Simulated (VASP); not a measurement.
# NaF in VASP: relaxation of the atoms with PBE

Aim: the relaxation of the atoms of NaF with PBE.

All numbers are computed with VASP 6.6.1; they aren't measurements. Logs are shortened: lines on timing, memory, paths and dates and some standing lists are left out, and cuts for length are marked.

## (1) Starting point

The cell holds a slab with vacuum, 8 atoms: a = 3.316 Å, b = 3.316 Å, c = 21.035 Å, α = 90.00°, β = 90.00°, γ = 90.00°.

The cell was built by a generator and needn't be a form met in nature.

## (2) Relaxation of the atoms, PBE

INCAR

```
  PREC = Accurate
  ENCUT = 700
  EDIFF = 1E-6
  ISMEAR = 0
  SIGMA = 0.03
  LREAL = F
  LASPH = T
  NELM = 120
  ALGO = Fast
  ISIF = 2
  LWAVE = F
  LCHARG = F
  LDIPOL = T
  IDIPOL = 3
  DIPOL = 0.5 0.5 0.500
  GGA = PE
  IBRION = 2
  NSW = 90
  EDIFFG = -0.01
  KPAR = 2
```

KPOINTS

```
regular mesh
0
Gamma
  8 8 1
```

POSCAR

```
NaF
1.0
    3.3162176700      0.0000000000      0.0000000000
    0.0000000000      3.3162176700      0.0000000000
    0.0000000000      0.0000000000     21.0347600000
Na F
4 4
Direct
    0.0000000000      0.0000000000      0.3327825000
    0.5000000000      0.5000000000      0.4442608300
    0.0000000000      0.0000000000      0.5557391700
    0.5000000000      0.5000000000      0.6672175000
    0.5000000000      0.5000000000      0.3327825000
    0.0000000000      0.0000000000      0.4442608300
    0.5000000000      0.5000000000      0.5557391700
    0.0000000000      0.0000000000      0.6672175000
```

Potentials or basis: VASP PAW PBE potentials, release 64 (Na_pv, F).

Run with:

```console
$ cat potpaw_PBE.64/Na_pv/POTCAR potpaw_PBE.64/F/POTCAR > POTCAR
$ mpirun -np 2 vasp_std > vasp.out
```

OUTCAR:

```text
PREC = Accurate
   ENCUT = 700
   EDIFF = 1E-6
   ISMEAR = 0
   LREAL = F
   LASPH = T
   NELM = 120
   ISIF = 2
   GGA = PE
   IBRION = 2
   NSW = 90
   EDIFFG = -0.01

 ion  position               nearest neighbor table
   1  0.000  0.000  0.333-   6 2.34   5 2.34   5 2.34   5 2.34   5 2.34
   2  0.500  0.500  0.444-   5 2.34   6 2.34   6 2.34   6 2.34   6 2.34   7 2.34
   3  0.000  0.000  0.556-   8 2.34   7 2.34   7 2.34   7 2.34   7 2.34   6 2.34
   4  0.500  0.500  0.667-   7 2.34   8 2.34   8 2.34   8 2.34   8 2.34
   5  0.500  0.500  0.333-   2 2.34   1 2.34   1 2.34   1 2.34   1 2.34
   6  0.000  0.000  0.444-   1 2.34   2 2.34   2 2.34   2 2.34   2 2.34   3 2.34
   7  0.500  0.500  0.556-   4 2.34   3 2.34   3 2.34   3 2.34   3 2.34   2 2.34
   8  0.000  0.000  0.667-   3 2.34   4 2.34   4 2.34   4 2.34   4 2.34

  LATTYP: Found a simple tetragonal cell.
 ALAT       =     3.3162176700
 C/A-ratio  =     6.3429973823

  Lattice vectors:

 A1 = (   3.3162176700,   0.0000000000,   0.0000000000)
 A2 = (   0.0000000000,   3.3162176700,   0.0000000000)
 A3 = (   0.0000000000,   0.0000000000,  21.0347600000)

Analysis of symmetry for initial positions (statically):
=====================================================================
 Subroutine PRICEL returns:
 Original cell was already a primitive cell.

 Routine SETGRP: Setting up the symmetry group for a
 simple tetragonal supercell.

 Subroutine GETGRP returns: Found 16 space group operations
 (whereof  8 operations were pure point group operations)
 out of a pool of 16 trial point group operations.

The static configuration has the point symmetry C_4v.
 The point group associated with its full space group is D_4h.

Analysis of symmetry for dynamics (positions and initial velocities):
=====================================================================
 Subroutine PRICEL returns:
 Original cell was already a primitive cell.

 Routine SETGRP: Setting up the symmetry group for a
 simple tetragonal supercell.

 Subroutine GETGRP returns: Found 16 space group operations
 (whereof  8 operations were pure point group operations)
 out of a pool of 16 trial point group operations.

The dynamic configuration has the point symmetry C_4v.
 The point group associated with its full space group is D_4h.

 Subroutine INISYM returns: Found 16 space group operations
 (whereof  8 operations are pure point group operations),
[... 139 lines left out ...]
--------------------------------------- Ionic step        1  -------------------------------------------

 number of electron      55.9999976 magnetization

 Free energy of the ion-electron system (eV)
  ---------------------------------------------------
  ext. energy  EPLUGINS =         0.00000000
  ---------------------------------------------------
  free energy    TOTEN  =       -33.92030241 eV

  energy without entropy =      -33.92030241  energy(sigma->0) =      -33.92030241

------------------------ aborting loop because EDIFF is reached ----------------------------------------

  FORCE on cell =-STRESS in cart. coord.  units (eV):
  Direction    XX          YY          ZZ          XY          YZ          ZX
  --------------------------------------------------------------------------------------
  -------------------------------------------------------------------------------------
  Total       -1.1315970     -1.1315970     -0.1120306      0.0000000      0.0000000      0.0000000
  in kB       -7.8375217     -7.8375217     -0.7759320      0.0000000      0.0000000      0.0000000
  external PRESSURE =      -5.4836584 kB  Pullay stress =       0.0000000 kB
[... 155 lines left out ...]
--------------------------------------- Ionic step        5  -------------------------------------------

 number of electron      55.9999967 magnetization

 dipolmoment           0.000000      0.000000     -0.000000 electrons x Angstroem

------------------------ aborting loop because EDIFF is reached ----------------------------------------

  FORCE on cell =-STRESS in cart. coord.  units (eV):
  Direction    XX          YY          ZZ          XY          YZ          ZX
  --------------------------------------------------------------------------------------
  -------------------------------------------------------------------------------------
  Total       -1.1368477     -1.1368477     -0.1359436      0.0000000     -0.0000000      0.0000000
  in kB       -7.8738880     -7.8738880     -0.9415550      0.0000000     -0.0000000      0.0000000
  external PRESSURE =      -5.5631104 kB  Pullay stress =       0.0000000 kB
[... 29 lines left out ...]
--------------------------------------- Ionic step        6  -------------------------------------------

 number of electron      55.9999967 magnetization

 dipolmoment           0.000000      0.000000      0.000000 electrons x Angstroem

 Free energy of the ion-electron system (eV)
  ---------------------------------------------------
  ext. energy  EPLUGINS =         0.00000000
  ---------------------------------------------------
  free energy    TOTEN  =       -33.92251275 eV

  energy without entropy =      -33.92251275  energy(sigma->0) =      -33.92251275

 E-fermi :  -4.5494     XC(G=0):  -4.4813

 val. band max:       -4.7345905485   @ k =   0.0000   0.0000   0.0000
 cond. band min:       0.8965483169   @ k =   0.0000   0.0000   0.0000
 fundamental gap:      5.6311388654
 Fermi energy:        -4.5494039127

 k-point     1 :       0.0000    0.0000    0.0000
  band No.  band energies     occupation
      1     -24.3667      2.00000
      2     -24.3628      2.00000
      3     -24.1497      2.00000
      4     -24.1497      2.00000
      5     -24.1497      2.00000
      6     -24.1497      2.00000
[... 529 lines left out ...]
     32       7.6360      0.00000
     33       7.6504      0.00000

------------------------ aborting loop because EDIFF is reached ----------------------------------------

 vacuum level on the upper side and lower side of the slab       (xc-potential included)        -0.007        -0.007

  FORCE on cell =-STRESS in cart. coord.  units (eV):
  Direction    XX          YY          ZZ          XY          YZ          ZX
  --------------------------------------------------------------------------------------
  -------------------------------------------------------------------------------------
  Total       -1.1316297     -1.1316297     -0.1380079      0.0000000      0.0000000      0.0000000
  in kB       -7.8377478     -7.8377478     -0.9558527      0.0000000      0.0000000      0.0000000
  external PRESSURE =      -5.5437828 kB  Pullay stress =       0.0000000 kB
[... 23 lines left out ...]
  FREE ENERGIE OF THE ION-ELECTRON SYSTEM (eV)
  ---------------------------------------------------
  free  energy   TOTEN  =       -33.9225127514 eV

  energy  without entropy=      -33.9225127514  energy(sigma->0) =      -33.92251275

 reached required accuracy - stopping structural energy minimisation

 vacuum level on the upper side and lower side of the slab         2.054         2.054
```

OSZICAR:

```text
N       E                     dE             d eps       ncg     rms          rms(c)
DAV:   1     0.735215747222E+03    0.73522E+03   -0.33481E+04  1062   0.205E+03
DAV:   2     0.552833681190E+02   -0.67993E+03   -0.66129E+03  1240   0.520E+02
[... 63 lines left out ...]
       N       E                     dE             d eps       ncg     rms          rms(c)
DAV:   1    -0.339223805121E+02    0.74639E-04   -0.82912E-02  1031   0.191E+00    0.276E-02
RMM:   2    -0.339225020486E+02   -0.12154E-03   -0.12964E-03  1020   0.286E-01    0.771E-03
RMM:   3    -0.339225126901E+02   -0.10642E-04   -0.14990E-04  1155   0.121E-01    0.861E-03
RMM:   4    -0.339225125261E+02    0.16401E-06   -0.43512E-05  1173   0.585E-02    0.353E-03
RMM:   5    -0.339225127514E+02   -0.22531E-06   -0.84317E-06  1027   0.249E-02
   6 F= -.33922513E+02 E0= -.33922513E+02  d E =-.160583E-03
```

CONTCAR:

```text
NaF
   1.00000000000000
     3.3162176699999999    0.0000000000000000    0.0000000000000000
     0.0000000000000000    3.3162176699999999    0.0000000000000000
     0.0000000000000000    0.0000000000000000   21.0347599999999986
  Na              F
     4     4
Direct
     0.0000000000000000    0.0000000000000000    0.3333014044847183
     0.5000000000000000    0.5000000000000000    0.4440322235819860
     0.0000000000000000    0.0000000000000000    0.5559677764180140
     0.5000000000000000    0.5000000000000000    0.6666985955152818
     0.5000000000000000    0.5000000000000000    0.3320776664126361
     0.0000000000000000    0.0000000000000000    0.4442824698714115
     0.5000000000000000    0.5000000000000000    0.5557175301285883
     0.0000000000000000    0.0000000000000000    0.6679223335873640

  0.00000000E+00  0.00000000E+00  0.00000000E+00
  0.00000000E+00  0.00000000E+00  0.00000000E+00
  0.00000000E+00  0.00000000E+00  0.00000000E+00
  0.00000000E+00  0.00000000E+00  0.00000000E+00
  0.00000000E+00  0.00000000E+00  0.00000000E+00
  0.00000000E+00  0.00000000E+00  0.00000000E+00
  0.00000000E+00  0.00000000E+00  0.00000000E+00
  0.00000000E+00  0.00000000E+00  0.00000000E+00
```

Wall time 4.4 min (2 MPI ranks of Intel Xeon Platinum 8559C (Emerald Rapids), shared host); peak memory 0.49 GiB.

What came out:

```
Free energy                  : -33.9225 eV
Energy gained by relaxing    : 0.3 meV/atom
Ionic steps                  : 6
Largest force after relaxing : 0.009 eV/Å
Band gap on the k mesh       : 5.63 eV, direct
```

Forces in eV/Å, atoms in the order of the input:
```
Na   0.000  0.000 -0.009
Na   0.000  0.000  0.000
Na   0.000  0.000  0.000
Na   0.000  0.000  0.009
F    0.000  0.000 -0.005
F    0.000  0.000 -0.003
F    0.000  0.000  0.003
F    0.000  0.000  0.005
```

Step by step:
| step | energy change (eV) | largest force (eV/Å) | pressure (GPa) |
| --- | --- | --- | --- |
| 1 | 0.0000 | 0.0911 | -0.55 |
| 2 | -0.0011 | 0.0674 | -0.54 |
| 3 | -0.0020 | 0.0260 | -0.55 |
| 4 | -0.0020 | 0.0255 | -0.55 |
| 5 | -0.0022 | 0.0137 | -0.56 |
| 6 | -0.0022 | 0.0087 | -0.55 |

Final structure:
```
CELL_PARAMETERS angstrom
3.31622 0.00000 0.00000
0.00000 3.31622 0.00000
0.00000 0.00000 21.03476
ATOMIC_POSITIONS crystal
Na 0.00000 0.00000 0.33330
Na 0.50000 0.50000 0.44403
Na 0.00000 0.00000 0.55597
Na 0.50000 0.50000 0.66670
F 0.50000 0.50000 0.33208
F 0.00000 0.00000 0.44428
F 0.50000 0.50000 0.55572
F 0.00000 0.00000 0.66792
```

Levels at points of the mesh, in eV from the valence-band top:
```
           k point  band 24  band 25  band 26  band 27  band 28  band 29  band 30  band 31  band 32  band 33
(0.00, 0.00, 0.00)    -0.14    -0.03    -0.03     0.00     0.00     5.63     5.82     6.77     7.52     7.81
(0.50, 0.00, 0.00)    -0.31    -0.20    -0.20    -0.09    -0.09     9.06     9.06     9.35     9.35    10.23
(0.50, 0.50, 0.00)    -0.55    -0.47    -0.47    -0.15    -0.15    11.74    11.74    12.37    12.37    12.39
```
